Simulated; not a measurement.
All numbers below come from DFT PBE, scalar-relativistic, plane waves, PAW. All cells share a 420 eV cutoff and Γ-centred k meshes spaced at most about 0.3 Å⁻¹ (2π included). No spin polarisation in the final relaxations.

These are static total energies at zero pressure.

Two forms of BN were relaxed alike.

1.

```
B N
1.0
     4.44019    0.00000    0.00000
     0.00000    4.44019    0.00000
     0.00000    0.00000    4.44019
B N
6 6
Direct
  0.50000 0.00000 0.75000
  0.75000 0.50000 0.00000
  0.00000 0.75000 0.50000
  0.50000 0.00000 0.25000
  0.25000 0.50000 0.00000
  0.00000 0.25000 0.50000
  0.00000 0.50000 0.75000
  0.75000 0.00000 0.50000
  0.50000 0.75000 0.00000
  0.00000 0.50000 0.25000
  0.25000 0.00000 0.50000
  0.50000 0.25000 0.00000
```

2.

```
B N
1.0
     4.88918    0.00000    0.00000
     0.00000    2.59016    0.00000
     0.00000    0.00000    4.28731
B N
4 4
Direct
  0.15989 0.25000 0.59117
  0.34011 0.75000 0.09117
  0.65989 0.25000 0.90883
  0.84011 0.75000 0.40883
  0.82269 0.25000 0.60908
  0.67731 0.75000 0.10908
  0.32269 0.25000 0.89092
  0.17731 0.75000 0.39092
```

**Question.** Which would you expect to be lower, and how large is the difference?

**Answer.** Cell 2 is lower, by 63 meV/atom. Cell 1 has space group Pm-3n (No. 223), 7.3 Å³/atom and a gap of 4.63 eV on its mesh; cell 2 has space group Pnma (No. 62), 6.8 Å³/atom and a gap of 5.66 eV. Counting N atoms around B (those within 1.25 times the shortest such distance or 1.15 times the sum of covalent radii), cell 1 and cell 2 both have B 4. The denser one is the lower, and pressure would at first widen the difference. Both come from invented guesses. The part of the Crystallography Open Database at hand lists BN in space groups No. 164, 186, 187, 191, 194 and others; no cell shown has one of them.

Kohn–Sham gaps at this level usually fall short of measured ones. Cells relaxed within their symmetry can be saddle points.

Cost: of two of the runs behind this (PBE cell relaxation; inputs of 8 to 12 atoms), the shorter took 17 s of wall time and the longer 39 s, on one thread of Arm Neoverse V1. Launch command: `dft run input.yaml --threads 1 --pin off --max-ram 2560MiB --backend cpu --events-out ev --progress --plain --runs-dir out`. The hosts were shared with other jobs. The program was a development build.
